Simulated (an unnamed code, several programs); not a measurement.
ZnHgO2, ordered on the zincblende lattice (R3m) with 4 atoms a cell, relaxed with PBE in the unnamed code (plane waves, PAW): it is trigonal, R3m (No. 160); a = 3.399 Å, c = 17.893 Å in the conventional setting, 14.92 Å³ an atom. Zn is surrounded by 4 O at 1.94–2.06 Å; Hg is surrounded by 4 O at 2.24–2.29 Å; O is surrounded by 3 Zn at 2.06 Å and 1 Hg at 2.24 Å; O is surrounded by 1 Zn at 1.94 Å and 3 Hg at 2.29 Å. The cell was then scaled with its shape and fractional coordinates held, which makes it stiffer than a relaxed compression. (Calculated; spin-unpolarised; the phase may be known or hypothetical.)

| V (Å³/atom) | E (meV/atom) |
| --- | --- |
| 14.025 | 19.65 |
| 14.472 | 4.66 |
| 14.920 | 0.00 |
| 15.815 | 15.63 |

(1) Pass a cubic E = c₀ + c₁u + c₂u² + c₃u³, with u = V − 14.808 Å³, through these points.

(2) Where is the minimum, and what bulk modulus follows?

(3) Predict the energy and the pressure at the withheld volume, 15.367 Å³.

## Answers

(1) c₀ = 0.28, c₁ = -5.004, c₂ = 22.979, c₃ = -2.8481 (meV and Å³).

(2) dE/du = 0 at u = +0.111, so V₀ = 14.92 Å³. B = V₀ d²E/dV² = 14.92 × (2c₂ + 6c₃u) = 14.92 × 44.057 = 657 meV/Å³, and 1 meV/Å³ is 0.16022 GPa: 105 GPa. A third-order Birch-Murnaghan fit to all five points gives 14.92 Å³ and 104 GPa.

(3) With u = +0.559: E ≈ 4.17 meV and P = −dE/dV ≈ -2.89 GPa. The run gives 4.13 meV and, from its stress, -2.87 GPa.

Time and hardware: 5 of the runs behind this (PBE single point; inputs of 4 atoms) needed 4.1 to 4.8 s of wall time each (median 4.5 s), on 2 threads of Arm Neoverse V1. Launch command: `dft run input.yaml --threads 2 --pin off --max-ram 2764MiB --backend cpu --events-out ev --progress --plain --runs-dir out`. The hosts were shared, and the unnamed code was a development build.
